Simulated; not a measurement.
Level of theory: DFT PBE, scalar-relativistic, plane waves, PAW, and for the lanthanide a 4f-in-core norm-conserving potential. All cells share a 690 eV cutoff and Γ-centred k meshes spaced at most about 0.3 Å⁻¹ (about 0.25 or finer for metals, 2π included). No spin polarisation.

These are static total energies at zero pressure.

Two relaxed structures of Sm3O:

A.

```
CELL_PARAMETERS angstrom
-2.89065 2.89065 2.89065
2.89065 -2.89065 2.89065
2.89065 2.89065 -2.89065
ATOMIC_POSITIONS crystal
Sm 0.00000 0.50000 0.50000
Sm 0.50000 0.00000 0.50000
Sm 0.50000 0.50000 0.00000
O 0.00000 0.00000 0.00000
```

B.

```
CELL_PARAMETERS angstrom
4.57541 0.00000 0.00000
0.00000 4.57541 0.00000
0.00000 0.00000 4.57541
ATOMIC_POSITIONS crystal
Sm 0.00000 0.50000 0.50000
Sm 0.50000 0.00000 0.50000
Sm 0.50000 0.50000 0.00000
O 0.00000 0.00000 0.00000
```

Question: Which is lower in energy, and by how much?

Answer: A is lower, by 33 meV/atom. A has space group Im-3m (No. 229), 24.2 Å³/atom and no gap on its mesh; B has space group Pm-3m (No. 221), 23.9 Å³/atom and no gap. Counting Sm atoms around O (those within 1.25 times the shortest such distance or 1.15 times the sum of covalent radii, 1.27 where that leaves under three; the shortest distance is added where it exceeds 1.18 times the sum of covalent radii), A has O 6 and B has O 12 from 3.2 Å. In A, Sm is surrounded by 2 O at 2.89 Å, 4 Sm at 2.89 Å, 4 O at 4.09 Å and 8 Sm at 4.09 Å; O has 6 Sm at 2.89 Å. In B, Sm is surrounded by 4 O at 3.24 Å and 8 Sm at 3.24 Å; O has 12 Sm at 3.24 Å. Both come from invented guesses. The lowest form computed isn't among them: it has space group I4/mmm (No. 139), 26.4 Å³/atom and lies 77 meV/atom below the best shown.

In Im-3m, Pm-3m an odd number of valence electrons (the lanthanide is held trivalent, its 4f shell in the core) allows no gap without spin; another valence of the lanthanide, a larger cell or a magnetic state could open one. Cells relaxed within their symmetry can be saddle points. Some structure types and database cells were kept out of the candidates from the start, so a known form may be missing.

The lanthanide is trivalent by construction, without f bands, f moments or other valences.
